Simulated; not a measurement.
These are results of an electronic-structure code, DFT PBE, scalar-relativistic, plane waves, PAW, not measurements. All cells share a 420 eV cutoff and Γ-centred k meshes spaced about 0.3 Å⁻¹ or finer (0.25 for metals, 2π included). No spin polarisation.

All energies are static (0 K, no zero-point motion).

Two forms of Si₃Sb₂Te were relaxed alike.

A.

```cif
data_structure
_symmetry_space_group_name_H-M 'C2/m'
_symmetry_Int_Tables_number 12
_cell_length_a 16.0150
_cell_length_b 4.4461
_cell_length_c 10.3604
_cell_angle_alpha 90.000
_cell_angle_beta 107.248
_cell_angle_gamma 90.000
_cell_volume 704.53
loop_
_atom_site_label
_atom_site_type_symbol
_atom_site_symmetry_multiplicity
_atom_site_Wyckoff_symbol
_atom_site_fract_x
_atom_site_fract_y
_atom_site_fract_z
_atom_site_occupancy
Si1 Si 4 i 0.61881 0.00000 0.40915 1
Si2 Si 4 i 0.73678 0.00000 0.31805 1
Si3 Si 4 i 0.56278 0.50000 0.09652 1
Sb1 Sb 4 i 0.83150 0.50000 0.32562 1
Sb2 Sb 4 i 0.52335 0.50000 0.32584 1
Te1 Te 4 i 0.64188 0.00000 0.06497 1
```

B.

```cif
data_structure
_symmetry_space_group_name_H-M 'C2/m'
_symmetry_Int_Tables_number 12
_cell_length_a 17.4181
_cell_length_b 4.4021
_cell_length_c 10.5728
_cell_angle_alpha 90.000
_cell_angle_beta 112.087
_cell_angle_gamma 90.000
_cell_volume 751.19
loop_
_atom_site_label
_atom_site_type_symbol
_atom_site_symmetry_multiplicity
_atom_site_Wyckoff_symbol
_atom_site_fract_x
_atom_site_fract_y
_atom_site_fract_z
_atom_site_occupancy
Si1 Si 4 i 0.63335 0.00000 0.39740 1
Si2 Si 4 i 0.73803 0.00000 0.30714 1
Si3 Si 4 i 0.56594 0.50000 0.08824 1
Sb1 Sb 4 i 0.64326 0.00000 0.04916 1
Sb2 Sb 4 i 0.54117 0.50000 0.31873 1
Te1 Te 4 i 0.82199 0.50000 0.33806 1
```

**Question.** Which placement of the atoms is lower in energy, and by how much?

**Answer.** A is lower, by 16 meV/atom. The two share one framework of sites and differ in which element sits where. A has space group C2/m (No. 12), 29.4 Å³/atom and no gap on its mesh; B has space group C2/m (No. 12), 31.3 Å³/atom and no gap. Counting all near atoms (for each partner element, those within 1.25 times its shortest distance or 1.15 times the sum of covalent radii, where it is the nearest in units of that sum or under 1.3), A and B both have Si 4, Sb 3, Te 3. A and B both hold Si–Si pairs. Even the lower one lies +0.17 eV/atom against the reference forms of the elements (uncorrected), so neither is stable at this level. In A, Si on its first site is surrounded by 1 Si at 2.35 Å and 3 Sb at 2.62–2.69 Å; Sb on its first site is surrounded by 3 Si at 2.62–2.68 Å; Te has 3 Si at 2.61–2.63 Å; 3 more sites not described. In B, Si on its first site has 1 Si at 2.35 Å, 1 Te at 2.61 Å and 2 Sb at 2.67 Å; Sb on its first site has 3 Si at 2.60–2.69 Å; Te is surrounded by 3 Si at 2.59–2.61 Å; 3 more sites not described. Both come from trial cells of a structure search, whose lowest cell (P3m1, 28.4 Å³/atom) lies 37 meV/atom below the lower of the two.

The k mesh leaves some 4 meV/atom of noise in the energy of each metallic cell. No dispersion correction is applied, so the spacing and binding between layers, chains or molecules are poorly described (C2/m at 29.4 Å³/atom, C2/m at 31.3 Å³/atom), and this can change margins and order among such cells. Spin–orbit coupling, which can matter for Sb and Te, is left out. Cells relaxed within their symmetry can be saddle points.

Cost: 3 of the runs behind this (PBE cell relaxation; inputs of 6 to 12 atoms) took 4.2 to 15 min of wall time each, on one thread of Intel Xeon Platinum 8375C (Ice Lake). Launch command: `dft run input.yaml --threads 1 --pin off --max-ram 2560MiB --backend cpu --events-out ev --progress --plain --runs-dir out`. The hosts were shared with other jobs. The program was a development build.
